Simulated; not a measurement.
Polymorphs of BiSb₃O

Level of theory: DFT PBE, scalar-relativistic, plane waves, PAW. Settings: cutoff 420 eV, Γ-centred meshes spaced at most about 0.3 Å⁻¹, and about 0.25 Å⁻¹ or finer for metals (2π included), Gaussian smearing. No spin polarisation.

Formation energies are uncorrected and refer to the elements' standard structures at the same level (O₂ as a molecule).

All energies are static (0 K, no zero-point motion). Larger cells and other orderings weren't all tried, so the list isn't exhaustive. Spin–orbit coupling, which can matter for Bi and Sb, is left out.

Invented guesses were relaxed alike, and ends that match in structure were merged. ΔE counts from the first row. Coordination counts Bi or Sb atoms around O (for each partner element, those within 1.25 times its shortest distance or 1.15 times the sum of covalent radii, where it is the nearest in units of that sum or under 1.3; a plus sign parts groups by distance over the sum of covalent radii; the shortest distance is added where it exceeds 1.18 times the sum of covalent radii). The ends were matched against large subsets of the Crystallography Open Database and the Materials Project, so a missing match doesn't prove that a structure is unreported.

```tsv
#	reached from	type and space group	atoms	Å³/atom	coordination	ΔE (meV/atom)	gap on mesh (eV)	in databases
1	random cell	I-4m2 (No. 119)	5	28.4	O 2	0	0.00	no match
2	AgNO3 type (R3m)	R3m (No. 160)	5	25.4	O 3+3	96	0.00	no match
3	NdCoO3 type (Pm-3m)	antiperovskite, Pm-3m (No. 221)	5	23.8	O 6 from 2.5 Å	112	0.00	no match
4	random cell	P6/mmm (No. 191)	5	30.8	O 2	389	0.00	no match
5	SrCrO3 type (Pm-3m)	Pm-3m (No. 221)	5	39.6	O 12 from 4.1 Å	1628	0.00	no match
```

The lowest: Space group I-4m2 (No. 119), tetragonal, a = 6.321 Å, c = 7.114 Å. Sb on a site of symmetry 2mm is surrounded by 1 O at 1.95 Å, 2 Bi at 3.17 Å and 3 Sb at 3.17–3.21 Å; Sb on a site of symmetry -4m2 is surrounded by 4 Sb at 3.17 Å, 2 Bi at 3.56 Å and 4 O at 3.63 Å; around Bi lie 4 Sb at 3.17 Å, 2 Sb at 3.56 Å and 4 O at 3.63 Å; O has 2 Sb at 1.95 Å, 4 Bi at 3.63 Å and 4 Sb at 3.63 Å. Its energy over the elements is −0.12 eV/atom. Whether it is stable depends on the other phases of the system, which aren't compared here. An observed structure of this formula, if there is one, may be missing.

```
CELL_PARAMETERS angstrom
-3.16046 3.16046 3.55704
3.16046 -3.16046 3.55704
3.16046 3.16046 -3.55704
ATOMIC_POSITIONS crystal
Sb 0.52462 0.02462 0.50000
Sb 0.97538 0.47538 0.50000
Sb 0.50000 0.50000 0.00000
Bi 0.00000 0.00000 0.00000
O 0.25000 0.75000 0.50000
```

The second: Space group R3m (No. 160), trigonal, a = 6.954 Å, c = 9.085 Å. Around Sb lie 1 O at 2.29 Å, 1 O at 2.74 Å, 1 Bi at 3.18 Å, 2 Sb at 3.20 Å and 2 Bi at 3.55 Å; Bi has 3 Sb at 3.18 Å and 6 Sb at 3.55 Å; O is surrounded by 3 Sb at 2.29 Å and 3 Sb at 2.74 Å. Counting Bi or Sb atoms around O, the first has O 2 and the second has O 3+3. Cells relaxed within their symmetry can be saddle points.

```yaml
crystal:
  lattice:
    - [3.47689, 2.00738, 3.02839]
    - [-3.47689, 2.00738, 3.02839]
    - [0.00000, -4.01476, 3.02839]
  atoms:
    - { symbol: Sb, position: [0.54521, 0.08567, 0.54521] }
    - { symbol: Sb, position: [0.54521, 0.54521, 0.08567] }
    - { symbol: Sb, position: [0.08567, 0.54521, 0.54521] }
    - { symbol: Bi, position: [0.98186, 0.98186, 0.98186] }
    - { symbol: O, position: [0.54066, 0.54066, 0.54066] }
```

Some types were kept out of the candidates beforehand, so the set may lack a known form.
